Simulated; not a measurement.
From formation energies to a reaction energy: In2Ga3As5

Level of theory: DFT PBE, scalar-relativistic, plane waves, PAW. All cells share a 420 eV cutoff and Γ-centred k meshes spaced at most about 0.3 Å⁻¹ (about 0.25 or finer for metals, 2π included). No spin polarisation.

Energies over the elements count from the elements' standard structures at the same level, with no fitted energy shifts.

These are static total energies at zero pressure. The k mesh leaves some 4 meV/atom of noise in the energy of each metallic cell. The reference form of As is held partly by dispersion forces, which this level lacks.

A trial structure of In2Ga3As5 (reached from: In and Ga ordered on zinc blende sites; relaxed: space group I-4m2 (No. 119), a = 4.178 Å, c = 29.768 Å) has a formation energy of -0.290 eV/atom. At its composition the lowest mixture among the elements and 9 reference phases computed alike (others may be missing) consists of these:

```
       phase  source  ΔE_f (eV/atom)
GaAs (F-43m)     COD          -0.352
InAs (F-43m)     COD          -0.244
```

**Question.** Write the balanced decomposition and find its energy per atom, per formula unit and per mole of formula units.

**Answer.** Balancing In, Ga and As gives In2Ga3As5 → 3 GaAs + 2 InAs. The left side holds 10 atoms, and the products take 6/10 (GaAs) and 4/10 (InAs) of them. The mixture therefore lies at 6/10 × (-0.352) + 4/10 × (-0.244) = -0.309 eV/atom. The reaction energy is -0.309 − (-0.290) = -0.019 eV/atom. Times 10 atoms that is -0.190 eV per In2Ga3As5, and times 96.485 it is -18 kJ per mole of In2Ga3As5. Decomposition is downhill, so the trial structure is unstable against this mixture. A margin this small is within the errors of the functional.
